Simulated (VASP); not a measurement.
Runs of VASP 6.6.1 on NaVSe2. Symmetry: R-3m, No. 166, trigonal system. The conventional cell has a = 3.852 Å, b = 3.852 Å, c = 20.975 Å, α = 90.00°, β = 90.00°, γ = 120.00°. Na (site symmetry -3m) has 6 Se at 3.06 Å as nearest neighbours. Around V (site symmetry -3m) lie 6 Se at 2.63 Å. Around Se (site symmetry 3m) lie 3 V at 2.63 Å. The cell comes from a database or a generator and needn't be the stable form of this composition.

```tsv
level	spin	U	fixed moment (μB)	gap on the mesh (eV)	pressure (GPa)	moment (μB)	largest force (eV/Å)
PBE+U	collinear, ferromagnetic start	V d U = 4 eV	-	none	(b)	2.10	0.57
PBE	collinear, ferromagnetic start	-	0	-	-5.0	0.00	(a)
PBE	collinear, ferromagnetic start	-	-	none	-2.5	2.00	0.04
PBE	collinear, random start	-	-	none	-2.5	2.00	0.04
```

Alike in all rows: task single point; potentials or basis VASP PAW PBE potentials, release 64 (Na_pv, V_sv, Se); cell as given; k mesh 6 × 6 × 6; cutoff (eV) 520; smearing gaussian 0.05 eV.

Estimate the missing entries.

(a) 0.01; (b) 0.4.

Caveats: the moment is held away from its start (some runs); the total moment is fixed, so each spin has its own Fermi level (some runs).

A k mesh can miss the band edges, and the runs leave out spin-orbit coupling on Se.

A gap of «none» marks a metal or a gap under the smearing width.

Wall times with 4 atoms in the input: PBE+U single point, 6.2 min; PBE single point (3 runs), 6.3 to 9.6 min each. They ran on one MPI rank of Intel Xeon Platinum 8488C (Sapphire Rapids). Launch command: `mpirun -np 1 vasp_std > vasp.out`. Each time covers all that its run computed. The hosts were shared, so the times are rough.
